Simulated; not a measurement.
# GdCu2Si2 (ThCr2Si2 type): other levels of theory at one geometry

An exercise on one series of results from a longer session: the logs are not shown, and one member is left open.

Program: an electronic-structure code. Level of theory: DFT at several levels, plane waves, PAW. These are calculated values, not measurements.

1 further run of the same task is left out (it didn't finish).

## The structure to begin with

The structure is tetragonal, space group I4/mmm (No. 139). Conventional cell: a = 4.012 Å, b = 4.012 Å, c = 9.971 Å, α = 90.00°, β = 90.00°, γ = 90.00°. Gd (site symmetry 4/mmm) is surrounded by 8 Si at 3.07 Å and 8 Cu at 3.20 Å. Cu (site symmetry -4m2) is surrounded by 4 Si at 2.40 Å. Around Si (site symmetry 4mm) lie 1 Si at 2.37 Å and 4 Cu at 2.40 Å and 4 Gd at 3.07 Å.

Coordinates:

```cif
data_structure
_symmetry_space_group_name_H-M 'P 1'
_symmetry_Int_Tables_number 1
_cell_length_a 5.7359
_cell_length_b 5.7359
_cell_length_c 5.7359
_cell_angle_alpha 139.062
_cell_angle_beta 139.062
_cell_angle_gamma 59.280
_cell_volume 80.23
loop_
_atom_site_label
_atom_site_type_symbol
_atom_site_fract_x
_atom_site_fract_y
_atom_site_fract_z
_atom_site_occupancy
Gd1 Gd 0.00000 0.00000 0.00000 1
Cu1 Cu 0.75000 0.25000 0.50000 1
Cu2 Cu 0.25000 0.75000 0.50000 1
Si1 Si 0.38135 0.38135 0.00000 1
Si2 Si 0.61865 0.61865 0.00000 1
```

This cell comes from an earlier session at PBE: 16.047 Å³/atom at 0.02 GPa, on a 10×10×10 mesh, a metal on this mesh, moments in the atoms' spheres Gd 6.96 μB.

Levels to run: r²SCAN; PBEsol; LDA. Hardware: 4 threads of AMD EPYC (Zen 3), shared host.

Set-up of the first run:

File input.yaml:

```yaml
crystal:
  lattice:
    - [-2.0058560422, 2.0058560422, 4.985391458]
    - [2.0058560422, -2.0058560422, 4.985391458]
    - [2.0058560422, 2.0058560422, -4.985391458]
  atoms:
    - { symbol: Gd, position: [0.0, 0.0, 0.0], spin: 7.0 }
    - { symbol: Cu, position: [0.75, 0.25, 0.5] }
    - { symbol: Cu, position: [0.25, 0.75, 0.5] }
    - { symbol: Si, position: [0.3813460907, 0.3813460907, 0.0] }
    - { symbol: Si, position: [0.6186539093, 0.6186539093, 0.0] }
basis:
  ecutwfc: 500
  ecutrho_ratio: 4
kpoints:
  mp_grid: { grid: [10, 10, 10] }
hamiltonian:
  xc: r2scan
scf:
  occupations: { method: gaussian, width: 0.05 }
output:
  forces: true
  stress: true
  eigenvalues: true
  populations: true
  hubbard: { sites: [{ species: Gd, l: f }] }
  write_density: true
  write_potential: true
  elf: true
  volumetric_format: npy
magnetization:
  spin_polarized: true
```

Run with:

```
> dft run input.yaml --threads 4 --pin off --max-ram 8192MiB --backend cpu --events-out ev --progress --plain --runs-dir out
```

Steps of the session up to this table: r²SCAN; PBEsol; LDA.

One table of the session follows, with a row left open; its other results are not shown here.

| level | pressure (GPa) | largest spin moment (μB) |
| --- | --- | --- |
| PBE | 0.0 | 6.96 |
| LDA | ? | ? |
| PBEsol | -4.6 | 6.95 |
| r²SCAN | -2.0 | 7.06 |

Q: Estimate the row for LDA from the others.

**Answer.** pressure (GPa): -8.0; largest spin moment (μB): 6.93. In the column «pressure (GPa)» it is the lowest.

The pressure runs from -8.0 GPa (LDA) to 0.0 GPa (PBE); a negative pressure means that level wants a smaller cell, a positive one a larger cell. Total energies of different levels have different zeros and can't be compared.

Limits of these values: Warnings in the runs' records: stability check not made.
